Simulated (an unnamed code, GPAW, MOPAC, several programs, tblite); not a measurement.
**BiTeBr (Janus 1T monolayer) from semi-empirical methods to plane-wave DFT**

BiTeBr (Janus 1T monolayer), relaxed with r2SCAN in the unnamed code, was computed with several methods. In-plane lattice: a = 4.321 Å, b = 4.321 Å, γ = 120.0°; thickness between the outer nuclei 3.55 Å. Bi has 3 Te at 3.04 Å and 3 Br at 3.08 Å; Te has 3 Bi at 3.04 Å; Br has 3 Bi at 3.08 Å. (Calculated; spin-unpolarised; the phase may be known or hypothetical.)

```cif
data_structure
_symmetry_space_group_name_H-M 'P 1'
_symmetry_Int_Tables_number 1
_cell_length_a 4.3207
_cell_length_b 4.3207
_cell_length_c 30.5273
_cell_angle_alpha 90.000
_cell_angle_beta 90.000
_cell_angle_gamma 120.000
_cell_volume 493.54
loop_
_atom_site_label
_atom_site_type_symbol
_atom_site_fract_x
_atom_site_fract_y
_atom_site_fract_z
_atom_site_occupancy
Bi1 Bi 0.00000 0.00000 0.29565 1
Te1 Te 0.33333 0.66667 0.35248 1
Br1 Br 0.66667 0.33333 0.23632 1
```
The sheet repeats along a and b alone.

Gaps and times are for a single point on this cell. Times are rough, from shared hosts (Arm Neoverse V1), and each method has its own mesh and cell size. PM6 (MOPAC): levels, charges or heat of formation failed a check of plausibility, so no values are given. PM6 (MOPAC), PM7 (MOPAC), GFN1-xTB (tblite), GFN2-xTB (tblite) treat a cluster of cells at its zone centre, which samples few k points: where these miss a band edge, the gap comes out too large for that reason alone. Gaps from k meshes are read at a limited set of points (mesh, symmetry points, PBE's band edges), so each method's own least gap may be somewhat smaller. xTB and the PM methods were fitted mostly to molecules, and can miss a solid's gap by electronvolts. Minimal bases can be far off for gaps. GLLB-SC's gap includes the derivative discontinuity. d marks a direct gap, i an indirect one (no mark: not told apart).

| method | kind | gap (eV) | atoms computed | processor time |
| --- | --- | --- | --- | --- |
| PM6 (MOPAC) | semi-empirical | – | 27 | – |
| PM7 (MOPAC) | semi-empirical | 6.49 | 27 | – |
| GFN1-xTB (tblite) | tight binding | 2.62 | 27 | – |
| GFN2-xTB (tblite) | tight binding | 2.30 | 27 | – |
| PBE/single zeta (GPAW) | small basis | 1.46 i | 3 | – |
| light PBE (260 eV and a coarse mesh) | light plane-wave | 1.64 i | 3 | 7.1 s |
| PBE | semilocal | 1.62 i | 3 | 35 s |
| r2SCAN | semilocal | 1.93 i | 3 | 79 s |
| GLLB-SC (GPAW) | model potential | 2.75 | 3 | – |

Against r2SCAN (1.93 eV) and with closed or daggered gaps left aside, the nearest gap at the points sampled is that of light PBE (260 eV and a coarse mesh) (-0.29 eV) and the farthest that of PM7 (MOPAC) (+4.56 eV). r2SCAN is only a yardstick of convenience: semilocal gaps usually lie below measured ones, which GLLB-SC and hybrids aim to mend.

Spin-orbit coupling is left out; in compounds of Pb, Bi, Tl or Hg it can lower a gap by up to about 1 eV, split its edges or invert the bands.
